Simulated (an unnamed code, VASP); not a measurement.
Two plane-wave programs on GaAs

```
Ga As
1.0
     0.01256    2.85162    2.85162
     2.85162    0.01256    2.85162
     2.85162    2.85162    0.01256
Ga As
1 1
Direct
  0.00030 0.00030 0.00030
  0.24970 0.24970 0.24970
```

Alike in both runs: functional PBE; k mesh 8 × 8 × 8; occupations gaussian, width 0.01 eV; no spin polarisation.

The unnamed code relaxed the structure, and its values are those at the end. VASP's run is a single point on that final structure, the one shown.

|  | VASP | unnamed code |
| --- | --- | --- |
| version | VASP 6.6.1 | unnamed code |
| potentials or method | VASP PAW PBE potentials, release 64 (Ga_d, As) | scalar-relativistic, plane waves, PAW |
| plane-wave cutoff (eV) | 520 | 420 |
| valence electrons in the cell | 18 | 28 |

```csv
,VASP,unnamed code,unnamed code less VASP
pressure (GPa),2.0,1.8,-0.17
```

The two sets of potentials don't hold the same shells in valence. The unnamed code warned: «stress_scf_threshold_loose».

Cost of the runs:

|  | unnamed code | VASP |
| --- | --- | --- |
| wall time | 1.4 s | not given |
| run on | 8 threads | 1 core |
| processor | Intel Xeon 6975P-C (Granite Rapids) | Intel Xeon Platinum 8259CL (Skylake/Cascade Lake) |
| launch command | `dft run input.yaml --threads 8 --pin off --max-ram 24576MiB --backend cpu --events-out ev --progress --plain --runs-dir out` | `mpirun -np 1 vasp_std > vasp.out` |

Each run was timed once on a host shared with other jobs, which can slow it. The unnamed code's time covers its whole relaxation, of 4 steps. The unnamed code was a development build.
